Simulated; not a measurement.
## Calculated with an electronic-structure code: KAu2, relaxation

input.yaml:

```yaml
crystal:
  lattice:
    - [0.02126344, 4.65209209, 0.00413514]
    - [3.64994554, -2.30584335, 3.945537]
    - [3.68914275, 2.33922128, -3.9621003]
  atoms:
    - { symbol: Au, position: [0.267753, 0.303893, 0.075122] }
    - { symbol: Au, position: [0.364972, 0.852522, 0.690916] }
    - { symbol: Au, position: [0.676351, 0.067521, 0.243923] }
    - { symbol: Au, position: [0.638232, 0.728033, 0.962784] }
    - { symbol: K, position: [0.912142, 0.694406, 0.336111] }
    - { symbol: K, position: [0.012936, 0.311166, 0.696429] }
kpoints:
  mp_grid: { grid: [5, 4, 4], shift: [0.0, 0.5, 0.0] }
magnetization:
  spin_polarized: false
scf:
  occupations: { method: fermi_dirac }
  lower_state_search: "off"
hamiltonian:
  pseudopotentials: { kind: paw }
  xc: r2scan
basis:
  ecutwfc: 500
  fft_grid_basis: typed
relax:
  max_steps: 80
output:
  forces: true
  stress: true
  eigenvalues: true
  populations: true
  elf: true
  write_potential: true
  volumetric_format: npy
  dos:
    e_range: [-12, 8]
    de: 0.05
    projected: { site_lists: { Au: [Au], K: [K] } }
  bader: false
checkpoint:
  read: saved_state
```

Launch command:

```bash
dft run input.yaml --threads 2 --pin off --max-ram 3584MiB --backend cpu --events-out ev --progress --plain --runs-dir out
```

Origin of the cell: a known structure type with other elements, at an estimated volume, so it need not be a known compound.

The smearing width isn't typed, so it takes its default of 0.1 eV.

The saved state is a converged single point of the same cell.

Steps:

| step | ΔF (meV/atom) | max force component (eV/Å) | SCF iterations | step was |
| --- | --- | --- | --- | --- |
| 1 | 0.0 | 6.104 | 6 | accepted |
| 2 | -255.4 | 1.249 | 6 | accepted |
| 3 | -346.5 | 0.366 | 7 | accepted |
| 4 | -359.1 | 0.042 | 7 | accepted |
| 5 | -359.3 | 0.004 | 7 | accepted |
| 6 | -359.3 | 0.004 | 2 | accepted |

Step 1, with forces in eV/Å:

```xyz
6
Lattice="0.021 4.652 0.004 3.650 -2.306 3.946 3.689 2.339 -3.962" Properties=species:S:1:pos:R:3:forces:R:3 pbc="T T T" step=1
Au    1.392    0.721    0.902   -0.752    2.116   -0.430
Au    5.668    1.348    0.628    1.099   -0.844    0.236
Au    1.161    3.561   -0.697    6.104   -2.035   -0.984
Au    6.223    3.543   -0.940   -5.450    0.247    1.442
K     3.794    3.428    1.412   -0.301    0.568   -0.316
K     3.705    0.972   -1.532   -0.699   -0.052    0.051
```

Step 2, with forces in eV/Å:

```xyz
6
Lattice="0.021 4.652 0.004 3.650 -2.306 3.946 3.689 2.339 -3.962" Properties=species:S:1:pos:R:3:forces:R:3 pbc="T T T" step=2
Au    1.346    0.819    0.859   -0.545    1.076   -0.973
Au    5.738    1.293    0.639    0.855   -0.618   -0.048
Au    1.328    3.470   -0.739    1.156   -1.064   -0.264
Au    6.094    3.556   -0.855   -0.736    0.240    1.248
K     3.773    3.455    1.400   -0.319    0.178    0.009
K     3.664    0.980   -1.530   -0.412    0.189    0.024
```

Step 3, with forces in eV/Å:

```xyz
6
Lattice="0.021 4.652 0.004 3.650 -2.306 3.946 3.689 2.339 -3.962" Properties=species:S:1:pos:R:3:forces:R:3 pbc="T T T" step=3
Au    1.326    0.969    0.736    0.121    0.366   -0.263
Au    5.873    1.201    0.654    0.111   -0.062   -0.028
Au    1.393    3.360   -0.741    0.258   -0.222    0.092
Au    6.019    3.549   -0.771   -0.346   -0.217    0.127
K     3.708    3.444    1.420   -0.138    0.008    0.042
K     3.624    1.049   -1.523   -0.005    0.126    0.030
```

Step 4, with forces in eV/Å:

```xyz
6
Lattice="0.021 4.652 0.004 3.650 -2.306 3.946 3.689 2.339 -3.962" Properties=species:S:1:pos:R:3:forces:R:3 pbc="T T T" step=4
Au    1.396    1.082    0.666   -0.021   -0.001   -0.004
Au    5.909    1.118    0.663    0.009   -0.034   -0.015
Au    1.407    3.406   -0.738   -0.021    0.033    0.015
Au    5.914    3.442   -0.744    0.042    0.005    0.012
K     3.660    3.428    1.476   -0.009    0.001    0.007
K     3.657    1.097   -1.549    0.001   -0.004   -0.013
```

Step 6, with forces in eV/Å:

```xyz
6
Lattice="0.021 4.652 0.004 3.650 -2.306 3.946 3.689 2.339 -3.962" Properties=species:S:1:pos:R:3:forces:R:3 pbc="T T T" step=6
Au    1.392    1.090    0.668   -0.001    0.000    0.000
Au    5.908    1.107    0.662    0.003   -0.003    0.000
Au    1.406    3.418   -0.737   -0.002    0.004   -0.001
Au    5.923    3.434   -0.743    0.001   -0.001    0.001
K     3.658    3.428    1.474    0.001    0.001    0.001
K     3.656    1.096   -1.550   -0.002   -0.001    0.000
```

```
Free energy lowered by  : 359.3 meV/atom
Final pressure          : 6.75 GPa
Relaxation steps listed : 6
Gap on the mesh         : none (metal)
```

Caveats: no spin-orbit coupling, though heavy elements are present; the SCF threshold is looser than advised for a stress; the given cell is far from equilibrium, with atoms too close or a volume far off; the k mesh is coarse if the cell is a metal.

It ran for 230 s of wall time on 2 CPU thread(s) of a shared host, from a saved density.
